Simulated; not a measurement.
HfTi₃O₈ on the sites of the anatase structure (relaxed group Cm) at its r2SCAN geometry, run at 2 levels of theory. The calculation is spin-unpolarised, and the structure need not be a phase that has been made.

The r2SCAN input:
```yaml
crystal:
  lattice:
    - [5.2747091305, -1.9218529954, 0.031506587]
    - [5.2747091305, 1.9218529954, 0.031506587]
    - [-2.7848181526, 0.0, 7.124182823]
  atoms:
    - { symbol: Ti, position: [0.0061736354, 0.0061736354, 0.0108921071] }
    - { symbol: Ti, position: [0.2491375715, 0.2491375715, 0.3757248982] }
    - { symbol: O, position: [0.4499369267, 0.4499369267, 0.4751403365] }
    - { symbol: O, position: [0.2041199704, 0.2041199704, 0.10893027] }
    - { symbol: O, position: [0.0394167366, 0.0394167366, 0.2716277463] }
    - { symbol: O, position: [0.7921603041, 0.7921603041, 0.3958708442] }
    - { symbol: Ti, position: [-0.007735889, -0.007735889, 0.4980501947] }
    - { symbol: Hf, position: [0.2522801091, 0.2522801091, 0.8718703357] }
    - { symbol: O, position: [0.4701639903, 0.4701639903, 0.984562156] }
    - { symbol: O, position: [0.1989519482, 0.1989519482, 0.5893623114] }
    - { symbol: O, position: [0.0385923705, 0.0385923705, 0.765059176] }
    - { symbol: O, position: [0.8068023262, 0.8068023262, 0.9029096238] }
kpoints:
  mp_grid: { grid: [8, 8, 4] }
  band_path:
    path:
      - [0.0, 0.0, 0.0]
      - [-0.2880812869, 0.2880812869, 0.0]
      - [0.2880812869, 0.7119187131, 0.0]
      - [0.5, 0.5, 0.0]
      - [0.5, 0.5, -0.5]
      - [0.2692523697, 0.7307476303, -0.5]
      - [-0.2692523697, 0.2692523697, -0.5]
      - [0.0, 0.0, -0.5]
      - [0.0, 0.5, -0.5]
      - [0.0, 0.5, 0.0]
      - [0.375, 0.375, 0.0]
    npoints: 1
hamiltonian:
  xc: r2scan
scf:
  occupations: { method: fixed }
  n_extra_bands: 7
output:
  forces: true
  stress: true
  eigenvalues: true
  write_density: true
  write_potential: true
  elf: true
  volumetric_format: npy
```

Main results, then, where recorded, the levels near the gap in eV from the Fermi energy (columns number the bands from 0), one row a point of the path (Γ, C, C₂, Y₂, M₂, D, D₂, A, L₂, V₂, Y₂–Γ (0.25)):
```
Crystal: 12 atoms, lattice volume = 144.776 Å³
Symmetry: 2 space group operations
Space group: Cm (ITA 8)
```
```
Basis set: ecut = 500 eV, 3667 PW (Γ)
k-points: 78 of 256 (time reversal used)
SCF converged after 10 iterations
Free energy (F): -27815.071883 eV
Fermi energy:    7.782777 eV
--- Forces (eV/Å), atoms counted from 1 ---
  atom   1  Ti    -0.00001      0.00000    -0.00132
  atom   2  Ti      0.00060      0.00000      0.00052
  atom   3  O       0.00042      0.00000      0.00006
  atom   4  O       0.00037      0.00000    -0.00040
  atom   5  O     -0.00045      0.00000      0.00140
  atom   6  O     -0.00035      0.00000    -0.00002
  atom   7  Ti    -0.00036      0.00000      0.00077
  atom   8  Hf      0.00001      0.00000    -0.00006
  atom   9  O       0.00003      0.00000      0.00017
  atom  10  O       0.00032      0.00000    -0.00095
  atom  11  O     -0.00048      0.00000      0.00014
  atom  12  O     -0.00008      0.00000    -0.00030
--- Stress (GPa, compression-positive) ---
        0.012433       0.000000      -0.002555
        0.000000       0.013853       0.000000
       -0.002556       0.000000       0.010655
  P = ⅓ Tr σ = 0.0123 GPa (0.123 kbar)
```
```tsv
band_52	band_53	band_54	band_55	band_56	band_57
-0.720	-0.490	-0.447	2.688	3.406	3.881
-0.859	-0.508	-0.136	3.646	3.704	3.811
-0.859	-0.508	-0.136	3.646	3.704	3.811
-0.722	-0.176	-0.168	2.848	3.227	3.779
-0.682	-0.551	-0.529	3.188	3.441	3.692
-0.523	-0.402	-0.158	3.503	3.570	3.709
-0.523	-0.402	-0.158	3.503	3.570	3.709
-0.768	-0.611	-0.442	3.366	3.470	3.516
-0.603	-0.379	-0.177	3.513	3.533	3.692
-0.744	-0.261	0.000	3.588	3.659	3.796
-0.778	-0.205	-0.197	2.818	3.263	3.794
```

r2SCAN gives an indirect gap of 2.69 eV, from V₂ to Γ; the least direct gap is 3.02 eV at Y₂–Γ (0.25 of the way from Y₂).

Task: In the first input these blocks are replaced (the band path and keys that only write files left aside):
```yaml
kpoints:
  mp_grid: { grid: [4, 4, 2] }
hamiltonian:
  xc: hse06
```
What comes out?

Result:
```
Basis set: ecut = 420 eV, 2819 PW (Γ)
k-points: 14 of 32 (time reversal used)
Exchange kernel: α = 0.2500, screened, ω = 0.2079 Å⁻¹, Wigner–Seitz truncation, v(0) = 1035.5402 eV·Å³, q-mesh 4×4×2
hybrid outer 1: dexx = +1.213e-1 eV, tail = 1.35e-3 eV
hybrid outer 2: dexx = +2.291e-5 eV, tail = 2.75e-7 eV, Δε = 1.28e-2 eV, ΔF = 2.25e-2 eV/Å
hybrid outer 3: dexx = +3.294e-8 eV, tail = 8.74e-9 eV, Δε = 2.38e-4 eV, ΔF = 4.09e-4 eV/Å
hybrid SCF converged: 3 outer / 20 inner (+4 warm-up)
Free energy (F): -27775.546101 eV
Fermi energy:    7.139188 eV
--- Forces (eV/Å), atoms counted from 1 ---
  atom   1  Ti    -0.03184      0.00000      0.04455
  atom   2  Ti    -0.03079      0.00000      0.01286
  atom   3  O     -0.16278      0.00000    -0.05414
  atom   4  O     -0.24496      0.00000      0.09653
  atom   5  O       0.12338      0.00000      0.00655
  atom   6  O       0.17081      0.00000      0.07540
  atom   7  Ti    -0.01050      0.00000      0.00970
  atom   8  Hf      0.02829      0.00000      0.00280
  atom   9  O     -0.02818      0.00000    -0.00331
  atom  10  O     -0.06328      0.00000    -0.22636
  atom  11  O       0.03795      0.00000    -0.05950
  atom  12  O       0.21192      0.00000      0.09489
--- Stress (GPa, compression-positive) ---
       -2.027092       0.000000      -0.184536
        0.000000      -1.479222       0.000000
       -0.184536       0.000000      -1.746231
  P = ⅓ Tr σ = -1.7508 GPa (-17.508 kbar)
```
```tsv
band_52	band_53	band_54	band_55	band_56	band_57
-0.762	-0.498	-0.456	3.818	4.654	5.172
-0.909	-0.530	-0.134	4.901	4.991	5.071
-0.909	-0.530	-0.134	4.901	4.991	5.071
-0.770	-0.167	-0.160	4.013	4.435	5.087
-0.713	-0.576	-0.550	4.384	4.650	4.941
-0.555	-0.421	-0.162	4.744	4.822	4.976
-0.555	-0.421	-0.162	4.744	4.822	4.976
-0.813	-0.640	-0.451	4.573	4.706	4.746
-0.643	-0.395	-0.179	4.752	4.788	4.945
-0.790	-0.277	0.000	4.843	4.945	5.075
-0.830	-0.197	-0.191	3.975	4.479	5.102
```
With HSE06 the valence top lies at V₂ and the conduction bottom at Γ, 3.82 eV higher; the smallest vertical gap, at Y₂–Γ (0.25 of the way from Y₂), is 4.17 eV. With the atoms held, the mean pressure is -1.8 GPa (compression positive). The stress of a hybrid is loosely converged here.

The hybrids run on coarser meshes, which limits their stresses and small splittings of levels.

Totals of different functionals can't be compared.

No spin-orbit coupling is included; it can move band edges with weight on the heavy atoms by tenths of an eV.

Cost: 5 timed runs behind this (inputs of 12 atoms) took 28 s to 2.6 min of wall time each (median 82 s), on one NVIDIA H100 GPU, with 2 threads of AMD EPYC 7R13 (Zen 3). Of these: r2SCAN single point, 48 s; HSE06 single point, 82 s; r2SCAN relaxation, 83 s. The times give a sense of scale, and aren't a controlled comparison. The hosts were shared, so the times are rough. The program was a development build.
